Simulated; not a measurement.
Computed with DFT PBE, scalar-relativistic, plane waves, PAW. Cutoff 420 eV, Γ-centred meshes of about 0.25 Å⁻¹ or finer for metals and 0.3 Å⁻¹ for insulators (2π included), Gaussian smearing. No spin polarisation.

All energies are static (0 K, no zero-point motion).

Compare these two cells of Mg₄Se, each relaxed at this level.

A.

```
Mg Se
1.0
    -1.79034    1.79034    8.52270
     1.79034   -1.79034    8.52270
     1.79034    1.79034   -8.52270
Mg Se
4 1
Direct
  0.40952 0.40952 0.00000
  0.79989 0.79989 0.00000
  0.20011 0.20011 0.00000
  0.59048 0.59048 0.00000
  0.00000 0.00000 0.00000
```

B.

```
Mg Se
1.0
     1.81216    1.04625   10.75259
    -1.81216    1.04625   10.75259
     0.00000   -2.09250   10.75259
Mg Se
4 1
Direct
  0.38497 0.38497 0.38497
  0.79517 0.79517 0.79517
  0.20483 0.20483 0.20483
  0.61503 0.61503 0.61503
  0.00000 0.00000 0.00000
```

Question: Which would you expect to be lower, and how large is the difference?

Answer: B is lower, by 47 meV/atom. A has space group I4/mmm (No. 139), 21.9 Å³/atom and no gap on its mesh; B has space group R-3m (No. 166), 24.5 Å³/atom and no gap. Counting Mg atoms around Se (those within 1.25 times the shortest such distance or 1.15 times the sum of covalent radii; a plus sign parts nearer from farther groups), A has Se 8+2 and B has Se 6. The lower one is the more open, so pressure narrows the difference. Both come from trial cells of a structure search, whose lowest cell (P-3m1, 24.3 Å³/atom) lies 30 meV/atom below the lower of the two.

Cells relaxed within their symmetry can be saddle points. Some types were kept out of the candidates beforehand, so the set may lack a known form.

Cost: 3 of the runs behind this (PBE cell relaxation; inputs of 5 to 10 atoms) took 92 s to 3.3 min of wall time each, on one thread of Intel Xeon Platinum 8488C (Sapphire Rapids). Launch command: `dft run input.yaml --threads 1 --pin off --max-ram 2560MiB --backend cpu --events-out ev --progress --plain --runs-dir out`. The hosts were shared, and the program was a development build.
